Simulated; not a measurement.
## Calculated coordination and ⁹⁷Mo quadrupole coupling for Si3Mo5 under strain

Cell: a COD entry, relaxed with PBE at fixed cell and then changed (z stretched by 2 %, ions relaxed).

```
Si Mo
1.0
    -4.81000    4.81000    2.49900
     4.81000   -4.81000    2.49900
     4.81000    4.81000   -2.49900
Si Mo
6 10
Direct
  0.75000 0.75000 0.00000
  0.25000 0.25000 0.00000
  0.16713 0.66713 0.83426
  0.66713 0.83287 0.50000
  0.83287 0.33287 0.16574
  0.33287 0.16713 0.50000
  0.25000 0.75000 0.50000
  0.75000 0.25000 0.50000
  0.72385 0.57612 0.29997
  0.57612 0.27615 0.85228
  0.27615 0.42388 0.70003
  0.42388 0.72385 0.14772
  0.77615 0.07612 0.85228
  0.92388 0.77615 0.70003
  0.22385 0.92388 0.14772
  0.07612 0.22385 0.29997
```

Sites (sets of like atoms) are named by element and the number of their first atom in this list.

All values are calculated (DFT, PBE, plane waves and PAW, scalar-relativistic, 420 eV cutoff, Γ-centred 8×8×8 k-points, Fermi–Dirac smearing 0.05 eV), not measured.

Q(⁹⁷Mo) = 255.0 mb.

Q: Order the Mo environments from the weakest to the strongest quadrupole coupling.
A. Mo7: 10 Mo at 2.50–3.03 Å, 4 Si at 2.59 Å
B. Mo9: 6 Si at 2.53–2.85 Å, 9 Mo at 2.72–3.22 Å

A: A (0.967 MHz, η = 0.00), B (35.9 MHz, η = 0.58).

An axis of threefold or higher order runs through Mo7, so V_zz lies along it and η is zero.

The run finds no gap above 0.1 eV (a metal, or nearly one), so the gradients can move by 10 % or more with the k-mesh. Without spin–orbit coupling (the program notes it for Mo) the gradients can shift by some per cent, and by up to a factor of two, as the program warns.

The run behind this (16 atoms in its input) needed 43 s on 4 threads of Intel Xeon Platinum 8375C (Ice Lake), with a peak memory of 1.6 GiB. Command: `dft run input.yaml --threads 4 --pin off --max-ram 8192MiB --backend cpu --events-out ev --progress --plain --runs-dir out`. The host was shared, so the time is rough. The program was a development build.
